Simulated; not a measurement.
input.yaml

```yaml
crystal:
  lattice:
    - [4.2271441066, 0.0, 0.0]
    - [-2.1135720533, 3.4864896969, 0.0]
    - [0.0, 0.0, 32.0]
  atoms:
    - { symbol: Lu, position: [0.0, 0.0, 0.5097262699] }
    - { symbol: S, position: [0.3333333333, 0.6666666667, 0.5452143041] }
    - { symbol: I, position: [0.6666666667, 0.3333333333, 0.4450594259] }
  periodic: [true, true, false]
basis:
  ecutwfc: 420
kpoints:
  mp_grid: { grid: [9, 9, 1] }
  band_path:
    path:
      - [0, 0, 0]
      - [0.5, 0, 0]
      - [0.3333333333333, 0.3333333333333, 0]
      - [0, 0, 0]
    npoints: 8
hamiltonian:
  xc: pbe
  dispersion: d3bj
scf:
  occupations: { method: gaussian, width: 0.02 }
output:
  forces: true
  stress: true
  eigenvalues: true
relax:
  adjacent_minimum: "off"
  f_tol: 0.01
  max_steps: 40
```

Run as
```bash
dft run input.yaml --threads 2 --pin off --max-ram 5632MiB --backend cpu --events-out ev --progress --plain --runs-dir out
```

Computed with an electronic-structure code, DFT PBE+D3(BJ), scalar-relativistic, plane waves, PAW.

Abridged output:

```
Warning: output.stress: scf.convergence.dr2_threshold = 1e-7 eV (the SCF's general default) is looser than the 3e-10 eV advised for a printed stress (1e-10 eV for each atom of the cell: 3). ...
Pseudopotentials: kind: paw
Pseudopotential: Lu, paw, valence charge 25, recommended cutoff 420 eV (normal)
Pseudopotential: S, paw, valence charge 6, recommended cutoff 420 eV (normal)
Pseudopotential: I, paw, valence charge 17, recommended cutoff 420 eV (normal)
Functional definition: PBE
Crystal: 3 atoms, lattice volume = 471.613 Å³
Basis set: ecut = 420 eV, 9207 PW (Γ), exchange–correlation on 60×60×432 points (8 copies of the dense FFT grid, shifted against one another)
Bands: 29, of which v1, the nominal top of the filled ones, is band 24 counted from 1 (23 counted from 0)
Symmetry: 2 space group operations
Space group: Cm (ITA 8), of the structure as read, at distance tolerance 7.8e-5 Å
k-points: 25 of 81 (time reversal used)
Initial density: superposition of atomic densities (neutral atoms: chi_scale 0, normalization atom), corrected by the library's trained network
Initial wavefunctions: pseudopotential atomic-orbital guess
Functional: x = pbe(κ = 0.804, μ = 0.21951497), c = pbe(β = 0.06672455)
SCF iter   1: F=—  HF=-23153.034125 eV  |F-HF|=—  |Δ(HF+E_count)|=         —  Δρ=6.76e-4  dr2=8.26e-3  ethr=1.77e-3  ⟨swp⟩=12.6  Hψ=5101  notcnv=0
SCF iter   2: F=—  HF=-23153.036425 eV  |F-HF|=—  |Δ(HF+E_count)|=   2.30e-3  Δρ=3.40e-4  dr2=6.89e-4  ethr=1.72e-5  ⟨swp⟩=4.5  Hψ=2289  notcnv=0  defer=25
SCF iter   3: F=—  HF=-23153.036576 eV  |F-HF|=—  |Δ(HF+E_count)|=   1.50e-4  Δρ=1.70e-4  dr2=1.74e-4  ethr=1.44e-6  ⟨swp⟩=3.3  Hψ=1506  notcnv=0  defer=25
SCF iter   4: F=—  HF=-23153.036759 eV  |F-HF|=—  |Δ(HF+E_count)|=   1.83e-4  Δρ=7.90e-5  dr2=2.88e-5  ethr=3.63e-7  ⟨swp⟩=3.4  Hψ=1598  notcnv=0  defer=25
SCF iter   5: F=—  HF=-23153.036809 eV  |F-HF|=—  |Δ(HF+E_count)|=   5.04e-5  Δρ=2.54e-5  dr2=4.59e-6  ethr=6.00e-8  ⟨swp⟩=2.9  Hψ=1622  notcnv=0  defer=25
SCF iter   6: F=-23153.036811 eV  HF=-23153.036811 eV  |F-HF|=8.62e-7  |Δ(HF+E_count)|=   1.67e-6  Δρ=1.05e-5  dr2=5.87e-7  ethr=5.21e-9  ⟨swp⟩=18.1  Hψ=5171  notcnv=0
SCF iter   7: F=-23153.036812 eV  HF=-23153.036811 eV  |F-HF|=5.00e-7  |Δ(HF+E_count)|=   7.25e-7  Δρ=4.56e-6  dr2=8.30e-8  ethr=1.22e-9  ⟨swp⟩=6.3  Hψ=3838  notcnv=0
SCF iter   8: F=-23153.036812 eV  HF=-23153.036812 eV  |F-HF|=1.51e-8  |Δ(HF+E_count)|=   5.05e-7  Δρ=9.14e-7  dr2=7.05e-9  ethr=1.73e-10  ⟨swp⟩=6.3  Hψ=3299  notcnv=0
SCF 1 converged in 8 iterations: F = -23153.036812 eV  dr2 = 7.05e-9
relax step   1: F+E_penalty+E_count = -23153.03681188 eV  Δ(F+E_penalty+E_count) = +0.000e0 eV  max|allowed force component| = 3.764e-1 eV/Å  Δτ_max = 0.0000 Å  (8 SCF iters, dr2 threshold 2.50e-6 eV, accepted)
Initial density: handed on by an earlier stage of this run
Initial wavefunctions: those handed on with the density
SCF iter   1: F=—  HF=-23153.054018 eV  |F-HF|=—  |Δ(HF+E_count)|=         —  Δρ=1.96e-3  dr2=6.30e-2  ethr=1.27e-4  ⟨swp⟩=3.0  Hψ=3279  notcnv=0  defer=25
SCF iter   2: F=—  HF=-23153.039979 eV  |F-HF|=—  |Δ(HF+E_count)|=   1.40e-2  Δρ=1.02e-3  dr2=6.35e-3  ethr=1.27e-4  ⟨swp⟩=5.1  Hψ=1279  notcnv=0  defer=25
SCF iter   3: F=—  HF=-23153.039139 eV  |F-HF|=—  |Δ(HF+E_count)|=   8.41e-4  Δρ=4.24e-4  dr2=1.35e-3  ethr=1.32e-5  ⟨swp⟩=4.5  Hψ=1512  notcnv=0  defer=25
SCF iter   4: F=—  HF=-23153.039046 eV  |F-HF|=—  |Δ(HF+E_count)|=   9.25e-5  Δρ=1.69e-4  dr2=1.40e-4  ethr=2.81e-6  ⟨swp⟩=3.3  Hψ=1419  notcnv=0  defer=25
SCF iter   5: F=—  HF=-23153.039070 eV  |F-HF|=—  |Δ(HF+E_count)|=   2.42e-5  Δρ=6.23e-5  dr2=1.21e-5  ethr=2.92e-7  ⟨swp⟩=2.5  Hψ=1474  notcnv=0  defer=25
SCF iter   6: F=—  HF=-23153.039079 eV  |F-HF|=—  |Δ(HF+E_count)|=   8.52e-6  Δρ=3.58e-5  dr2=5.85e-6  ethr=1.84e-8  ⟨swp⟩=20.8  Hψ=5578  notcnv=0
SCF iter   7: F=-23153.039075 eV  HF=-23153.039075 eV  |F-HF|=2.70e-7  |Δ(HF+E_count)|=   3.95e-6  Δρ=9.46e-6  dr2=4.05e-7  ethr=1.22e-8  ⟨swp⟩=10.5  Hψ=4358  notcnv=0
SCF iter   8: F=-23153.039075 eV  HF=-23153.039075 eV  |F-HF|=1.12e-7  |Δ(HF+E_count)|=   2.93e-7  Δρ=3.69e-6  dr2=5.23e-8  ethr=8.44e-10  ⟨swp⟩=4.8  Hψ=3265  notcnv=0
SCF 2 converged in 8 iterations: F = -23153.039075 eV  dr2 = 5.23e-8
relax step   2: F+E_penalty+E_count = -23153.03907534 eV  Δ(F+E_penalty+E_count) = -2.263e-3 eV  max|allowed force component| = 4.292e-1 eV/Å  Δτ_max = 0.1127 Å  (8 SCF iters, dr2 threshold 8.85e-6 eV, accepted)
SCF iter   1: F=—  HF=-23153.059177 eV  |F-HF|=—  |Δ(HF+E_count)|=         —  Δρ=8.23e-4  dr2=1.43e-2  ethr=2.08e-4  ⟨swp⟩=5.0  Hψ=1872  notcnv=0  defer=25
SCF iter   2: F=—  HF=-23153.056266 eV  |F-HF|=—  |Δ(HF+E_count)|=   2.91e-3  Δρ=5.05e-4  dr2=2.06e-3  ethr=2.98e-5  ⟨swp⟩=5.2  Hψ=1756  notcnv=0  defer=26
SCF iter   3: F=—  HF=-23153.055798 eV  |F-HF|=—  |Δ(HF+E_count)|=   4.68e-4  Δρ=1.99e-4  dr2=2.89e-4  ethr=4.29e-6  ⟨swp⟩=4.2  Hψ=1467  notcnv=0  defer=25
SCF iter   4: F=—  HF=-23153.055794 eV  |F-HF|=—  |Δ(HF+E_count)|=   4.08e-6  Δρ=8.44e-5  dr2=4.43e-5  ethr=6.03e-7  ⟨swp⟩=2.4  Hψ=1195  notcnv=0  defer=25
SCF iter   5: F=-23153.055799 eV  HF=-23153.055798 eV  |F-HF|=6.37e-7  |Δ(HF+E_count)|=   4.12e-6  Δρ=2.74e-5  dr2=3.18e-6  ethr=2.40e-8  ⟨swp⟩=19.9  Hψ=5413  notcnv=0
SCF 3 converged in 5 iterations: F = -23153.055799 eV  dr2 = 3.18e-6
relax step   3: F+E_penalty+E_count = -23153.05579890 eV  Δ(F+E_penalty+E_count) = -1.672e-2 eV  max|allowed force component| = 4.558e-2 eV/Å  Δτ_max = 0.0454 Å  (5 SCF iters, dr2 threshold 1.15e-5 eV, accepted)
SCF iter   1: F=—  HF=-23153.056384 eV  |F-HF|=—  |Δ(HF+E_count)|=         —  Δρ=1.77e-4  dr2=4.18e-4  ethr=1.53e-5  ⟨swp⟩=3.8  Hψ=1494  notcnv=0  defer=25
SCF iter   2: F=—  HF=-23153.056294 eV  |F-HF|=—  |Δ(HF+E_count)|=   9.04e-5  Δρ=8.02e-5  dr2=2.80e-5  ethr=8.71e-7  ⟨swp⟩=3.3  Hψ=1329  notcnv=0  defer=25
SCF iter   3: F=—  HF=-23153.056131 eV  |F-HF|=—  |Δ(HF+E_count)|=   1.63e-4  Δρ=3.98e-5  dr2=6.96e-6  ethr=5.84e-8  ⟨swp⟩=3.4  Hψ=1592  notcnv=0  defer=25
SCF iter   4: F=—  HF=-23153.056130 eV  |F-HF|=—  |Δ(HF+E_count)|=   7.83e-7  Δρ=2.13e-5  dr2=1.54e-6  ethr=1.45e-8  ⟨swp⟩=3.2  Hψ=1561  notcnv=0  defer=25
SCF iter   5: F=-23153.056130 eV  HF=-23153.056130 eV  |F-HF|=9.57e-8  |Δ(HF+E_count)|=   4.55e-7  Δρ=5.21e-6  dr2=1.14e-7  ethr=2.71e-10  ⟨swp⟩=15.6  Hψ=6069  notcnv=0
SCF 4 converged in 5 iterations: F = -23153.056130 eV  dr2 = 1.14e-7
relax step   4: F+E_penalty+E_count = -23153.05613009 eV  Δ(F+E_penalty+E_count) = -3.312e-4 eV  max|allowed force component| = 9.962e-3 eV/Å  Δτ_max = 0.0093 Å  (5 SCF iters, dr2 threshold 1.30e-7 eV, accepted)
SCF iter   1: F=—  HF=-23153.056160 eV  |F-HF|=—  |Δ(HF+E_count)|=         —  Δρ=5.21e-6  dr2=1.13e-7  ethr=2.35e-10  ⟨swp⟩=1.0  Hψ=2050  notcnv=0
SCF iter   2: F=-23153.056130 eV  HF=-23153.056130 eV  |F-HF|=5.22e-8  |Δ(HF+E_count)|=   3.01e-5  Δρ=2.78e-6  dr2=3.65e-8  ethr=2.08e-10  ⟨swp⟩=5.8  Hψ=4101  notcnv=0
SCF 5 converged in 2 iterations: F = -23153.056130 eV  dr2 = 3.65e-8
relax step   5: F+E_penalty+E_count = -23153.05613011 eV  Δ(F+E_penalty+E_count) = -1.527e-8 eV  max|allowed force component| = 9.952e-3 eV/Å  Δτ_max = 0.0000 Å  (2 SCF iters, accepted)
SCF converged after 2 iterations
Free energy (F): -23153.056130 eV
Harris-Foulkes:  -23153.056130 eV  (|F-HF|=5.22e-8)
Internal energy: -23153.056130 eV  (E = F + TS)
E sigma→0 (E₀):  -23153.056130 eV
Fermi energy:    -4.762812 eV
--- Per-component energies (eV) ---
  E_band       = -1128.732039
  E_kinetic    = 712.541421
  E_local      = -102511.799202  (includes V_loc(G=0)·N_el)
  E_nonlocal   = 514.092945
  E_hartree    = 50349.427543
  E_xc         = -443.521506
  E_vxc        = -474.434148  (∫ρ·V_xc dr)
  E_paw        = -12790.520421  (= ΣΔE_a)
  E_vpaw       = -67.970889  (= ΣTr[D̂ρ^β])
  E_aug_tail   = 0.000024  (compensation charges beyond the density's cutoff)
  E_ewald      = 41017.370304
  E_disp       = -0.647238  (pairwise vdW)
  E_smearing   =  0.000000  (= −TS)
--- Forces (eV/Å), atoms counted from 1 ---
  atom   1  Lu     0.00000000    -0.00696180    -0.00669658
  atom   2  S      0.00000000     0.00435188    -0.00320320
  atom   3  I      0.00000000     0.00260212     0.00997814
--- 2D stress c σ (N/m, compression-positive) ---
       -2.083140       0.000000       0.000000
        0.000000      -0.601709       0.000000
        0.000000       0.000000       0.000000
  P = ½ c Tr σ = -1.3424 N/m
--- Band table (eV; the first three rows of 25) ---
  k-point 0: bands = ["-61.5532", "-50.2569", "-50.2563", "-50.2505", "-50.2471", "-50.2437", "-32.3080", "-32.1843", "-32.1786", "-18.3809", "-17.2506", "-10.3111", "-10.3084", "-10.2951", "-10.2771", "-10.2727", "-10.2700", "-10.2303", "-9.1636", "-8.1072", "-7.9331", "-7.0077", "-6.5542", "-6.3646", "-2.7568", "-2.5557", "-2.3472 (-2.3472°)", "-1.6979", "-0.6927"]
  k-point 1: bands = ["-61.5530", "-50.2569", "-50.2563", "-50.2504", "-50.2469", "-50.2437", "-32.3061", "-32.1951", "-32.1813", "-18.3112", "-17.2249", "-10.3103", "-10.3080", "-10.2930", "-10.2787", "-10.2734", "-10.2653", "-10.2348", "-9.1514", "-8.0670", "-8.0623", "-6.8939", "-6.8503", "-6.7104", "-2.7223", "-2.5819", "-2.0329 (-2.0329°)", "-1.3366", "-0.8084"]
  k-point 2: bands = ["-61.5524", "-50.2569", "-50.2563", "-50.2503", "-50.2466", "-50.2437", "-32.3017", "-32.2219", "-32.1881", "-18.1330", "-17.1537", "-10.3143", "-10.3002", "-10.2932", "-10.2790", "-10.2751", "-10.2538", "-10.2445", "-9.1447", "-8.3438", "-7.9558", "-7.6632", "-7.0443", "-6.7574", "-2.9406", "-2.1951", "-2.0089", "-0.5747", "-0.5077"]
  ° read free of the cell's end (the report's vacuum.weakly_bound_levels)
--- Relaxed structure (5 steps of the walk, 5 accepted, 0 SCFs on fresh bases) ---
  F+E_penalty+E_count = -23153.05613011 eV   max|allowed force component| = 9.952e-3 eV/Å
  cell:  # Å, volume = 471.6126 Å³
    - [4.2271441066, 0.0, 0.0]
    - [-2.1135720533, 3.4864896969, 0.0]
    - [0.0, 0.0, 32.0]
  atoms:
    - { symbol: Lu, position: [-0.00164560, -0.00329120, 0.51013261] }
    - { symbol: S, position: [0.33732256, 0.67464513, 0.54356212] }
    - { symbol: I, position: [0.66432303, 0.32864607, 0.44630525] }
```

The relaxation met its thresholds.

It took 110 s on 2 threads of Arm Neoverse V1, on a shared host, peak memory 0.83 GiB.

Spin-orbit coupling is left out, which matters for the bands of heavy elements. The sheet is a generated trial structure of the 1T type, which may not exist.
